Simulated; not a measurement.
The calculation used an electronic-structure code, DFT PBE, scalar-relativistic, plane waves, PAW. Settings: cutoff 420 eV, Γ-centred meshes spaced at most about 0.3 Å⁻¹, and about 0.25 Å⁻¹ or finer for metals (2π included), Gaussian smearing. Spin is collinear in cells that carry moments; the others ran without spin or lost their moments.

Each guess is relaxed in cell and atoms at zero pressure, on a coarse mesh first where it starts far from rest and then on a converged one. The steps can't lower the symmetry of the start, but it can rise. Energies are static (0 K, no zero-point motion).

Two unrelaxed guesses for Ge3PdRu:

A.

Space group Pm-3m (No. 221). a = 4.457 Å, b = 4.457 Å, c = 4.457 Å, α = 90.00°, β = 90.00°, γ = 90.00°
```
atom  site  symmetry       x       y       z
  Ge    3c    4/mm.m  0.0000  0.5000  0.5000
  Ru    1a      m-3m  0.0000  0.0000  0.0000
  Pd    1b      m-3m  0.5000  0.5000  0.5000
```

B.

Space group P4/mmm (No. 123). a = 4.300 Å, b = 4.300 Å, c = 5.188 Å, α = 90.00°, β = 90.00°, γ = 90.00°
| atom | site | symmetry | x | y | z |
| --- | --- | --- | --- | --- | --- |
| Ge | 2f | mmm. | 0.0000 | 0.5000 | 0.0000 |
| Ge | 1d | 4/mmm | 0.5000 | 0.5000 | 0.5000 |
| Ru | 1c | 4/mmm | 0.5000 | 0.5000 | 0.0000 |
| Pd | 1a | 4/mmm | 0.0000 | 0.0000 | 0.0000 |

Question: Which guess leads to the lower structure, and by how much?

Answer: B ends lower, by 0.71 eV/atom. A: Pm-3m at 17.7 Å³/atom → Pm-3m (antiperovskite type) at 21.7 Å³/atom; B: P4/mmm at 19.2 Å³/atom → P4/mmm at 23.5 Å³/atom. Counting Ge atoms around Pd and Ru (those within 1.25 times the shortest such distance or 1.15 times the sum of covalent radii; the shortest distance is added where it is long for a bond), the end of A has Pd 6, Ru 12 from 3.4 Å and the end of B has Ru 6, Pd 4. End of A. Conventional cell: a = 4.773 Å. Ge is surrounded by 2 Pd at 2.39 Å, 4 Ru at 3.37 Å and 8 Ge at 3.37 Å; around Pd lie 6 Ge at 2.39 Å; around Ru lie 12 Ge at 3.37 Å. End of B. Conventional cell: a = 4.973 Å, c = 4.747 Å. Ge on a site of symmetry mmm is surrounded by 2 Pd at 2.49 Å and 2 Ru at 2.49 Å; Ru has 6 Ge at 2.37–2.49 Å; Pd is surrounded by 4 Ge at 2.49 Å; 1 more site not described.

Ends held by symmetry can be saddle points. Even the lowest of the cells shown lies +0.25 eV/atom against the elements. The magnetic state reached may not be the lowest. Some types were kept out of the candidates beforehand, so the set may lack a known form.
